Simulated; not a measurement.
**Prototype screening**

All numbers below come from DFT PBE, scalar-relativistic, plane waves, PAW. All cells share a 420 eV cutoff and Γ-centred k meshes spaced at most 0.3 Å⁻¹ (0.19 for metals, 2π included).

Each formula was placed on the sites of the named type and relaxed at zero pressure without lowering the symmetry. No run is spin-polarised. The smearing is 0.1 eV for metals and 0.01 to 0.02 eV otherwise. Energies over the elements count from the elements' standard structures at the same level (F₂ as a molecule), with no empirical corrections.

For metals, differences of a few meV/atom aren't resolved. No dispersion correction is applied, so the spacing between layers, chains or molecules is poorly fixed, and with it the volume and density (SiF2 P4/nmm). Spin–orbit coupling is left out.

| formula | started on type | final group | a or a / b (Å) | c (Å) | V (Å³/atom) | E over elements (eV/atom) | gap on mesh (eV) |
| --- | --- | --- | --- | --- | --- | --- | --- |
| SnMo2 | rutile | P4_2/mnm | 7.06 | 2.74 | 22.8 | 1.70 | 0.00 |
| PW2 | AlB2 | P6/mmm | 4.47 | 2.80 | 16.2 | ? | 0.00 |
| SnMo2 | MoSi2 (C11b) | I4/mmm | 3.31 | 9.49 | 17.3 | 0.15 | 0.00 |
| BeGe | hexagonal BN | P6_3/mmc | ? | ? | ? | 0.49 | 0.00 |
| SiF2 | Cu2Sb | P4/nmm | 4.69 | 5.30 | 19.4 | -1.87 | 2.28 |

(1) E over elements (eV/atom) of PW2 on the AlB2 type?

(2) Cell and volume of BeGe on the hexagonal BN type?

## Answers

(1) 1.00

(2) a = 3.98 Å, c = 4.87 Å, V = 16.7 Å³/atom

Time and hardware: 13 timed runs behind this needed 1.4 s to 3.4 min of wall time each (median 5.6 s), on one thread of various Arm Neoverse and Intel Xeon processors (where recorded). Launch command of the longest: `dft run input.yaml --threads 1 --pin off --max-ram 2560MiB --backend cpu --events-out ev --progress --plain --runs-dir out`. Some hosts were shared with other jobs. The program was a development build.
